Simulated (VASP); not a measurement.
Crystal: VS2.

```xyz
3
Lattice="3.4642 0.0000 0.0000 -1.7321 3.0000 0.0000 0.0000 0.0000 5.5884" Properties=species:S:1:pos:R:3 pbc="T T T"
V     0.0000    0.0000    0.0000
S     0.0000    2.0000    1.4083
S     1.7321    1.0000    4.1801
```

The cell was built by a generator and isn't the measured one.

| Quantity | Value |
| --- | --- |
| Program | VASP 6.6.1 |
| Task | relaxation of cell and atoms |
| Functional | PBEsol |
| Dispersion | D3 |
| Potentials or basis | VASP PAW PBE potentials, release 64 (V_sv, S) |
| Cutoff | 600 eV |
| k mesh | 7 × 7 × 4 |
| Occupations | fermi-dirac, width 0.05 eV |
| Spin | collinear spin, ferromagnetic start |
| Starting moments | [2.0, 0.0, 0.0] μB |

At the start: pressure -13.1 GPa; volume 19.36 Å³/atom.

Q: How do energy, volume and symmetry change on relaxing?

A: Over 15 steps the energy falls by 205.0 meV/atom and the volume is 15.38 Å³/atom (-20.5 %); space group P-3m1 (No. 164, to 0.05 Å); moment 0.00 μB per cell.

Step by step:
| step | energy change (eV) | largest force (eV/Å) | pressure (GPa) | volume (Å³) |
| --- | --- | --- | --- | --- |
| 1 | 0.0000 | 0.8576 | -13.12 | 58.08 |
| 2 | -0.1970 | 2.7681 | 14.25 | 45.73 |
| 3 | -0.4011 | 1.0067 | -0.47 | 50.32 |
| 4 | -0.5626 | 0.5973 | -0.27 | 48.36 |
| 5 | -0.6098 | 0.1433 | 0.81 | 46.77 |
| 6 | -0.6100 | 0.1707 | 0.69 | 46.86 |
| 7 | -0.6098 | 0.0696 | -1.49 | 47.41 |
| 8 | -0.6112 | 0.0502 | -0.33 | 47.13 |
| 9 | -0.6122 | 0.0533 | -0.30 | 47.01 |
| 10 | -0.6141 | 0.0576 | -0.10 | 46.65 |
| 11 | -0.6136 | 0.0646 | 0.40 | 45.92 |
| 12 | -0.6146 | 0.0646 | 0.12 | 46.34 |
| 13 | -0.6146 | 0.0667 | -0.48 | 46.29 |
| 14 | -0.6149 | 0.0025 | -0.19 | 46.31 |
| 15 | -0.6149 | 0.0015 | 0.14 | 46.15 |

Final structure:
```yaml
crystal:
  lattice:
    - [3.11115, 0.00000, 0.00000]
    - [-1.55558, 2.69434, 0.00000]
    - [0.00000, 0.00000, 5.50548]
  atoms:
    - { symbol: V, position: [0.00000, 0.00000, 0.00000] }
    - { symbol: S, position: [0.33333, 0.66667, 0.26612] }
    - { symbol: S, position: [0.66667, 0.33333, 0.73388] }
```

Caveat: the volume moved by over 15 % at a fixed basis, so the end points are rough; the PAW data sets were made with another functional, which shifts forces and pressure a little; pairwise dispersion overbinds metals, which lowers pressure and volume.

Time and hardware: the PBEsol+D3 cell relaxation behind this (3 atoms in its input) took 16 min (wall time) on one MPI rank of Intel Xeon Platinum 8488C (Sapphire Rapids). Command: `mpirun -np 1 vasp_std > vasp.out`. The host was shared with other jobs, which can slow a run.
